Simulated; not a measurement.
The elements of this relaxed trial crystal are hidden behind letters.

```
lattice vectors (Å)
   5.9422    0.0000    0.0000
   0.0000    5.9422    0.0000
   0.0000    0.0000    5.9422
fractional positions
X 0.0000 0.0000 0.5000
X 0.0000 0.5000 0.0000
X 0.5000 0.0000 0.0000
Z 0.5000 0.5000 0.5000
Q 0.7519 0.7519 0.7519
Q 0.7519 0.2481 0.2481
Q 0.2481 0.7519 0.2481
Q 0.2481 0.2481 0.7519
```

Level of theory: DFT PBE, scalar-relativistic, plane waves, PAW. Cutoff 420 eV, Γ-centred 6×6×6 mesh (8-atom cell), Gaussian smearing of 0.02 eV, no spin polarisation.

| Quantity | Value |
| --- | --- |
| Space group | P-43m (No. 215) |
| Conventional cell | a = 5.942 Å |
| Volume per atom | 26.23 Å³ |
| Density | 5.27 g/cm³ |
| Formation energy | −0.530 eV/atom |
| Gap on the 6×6×6 mesh of the 8-atom cell | 0.62 eV |

Energies are uncorrected and count from the elements' standard states at the same level.

Task: X is a d-block element of period 5, Z is a d-block element of period 6 and Q is a p-block element of period 3. Which elements are they?

Result: X = Cd, Z = Hg, Q = S, so the formula is Cd3HgS4. Density times volume gives a mean mass of 5.27 × 26.23/1.6605 = 83.2 u per atom, and this set has 83.3 u. Cd has 4 S at 2.57 Å; Hg has 4 S at 2.59 Å; S is surrounded by 3 Cd at 2.57 Å and 1 Hg at 2.59 Å. Other sets within the hints have nearly the same mass, so mass alone doesn't settle it; this one was computed.

Spin–orbit coupling, which can matter for Hg, is left out. Kohn–Sham gaps at this level usually fall short of measured ones. The missing spin–orbit coupling can work the other way here. A later test with randomly moved atoms came back to the same energy, though modes that don't fit the test's cell weren't probed.

Wall-clock times with 8 atoms in the input, where recorded: PBE single point, 9.7 s; PBE cell relaxation (2 runs), 40 to 71 s each. They ran on one thread of Intel Xeon Platinum 8259CL (Skylake/Cascade Lake). Launch command: `dft run input.yaml --threads 1 --pin off --max-ram 2560MiB --backend cpu --events-out ev --progress --plain --runs-dir out`. This isn't a like-for-like benchmark. The hosts were shared, and the program was a development build.
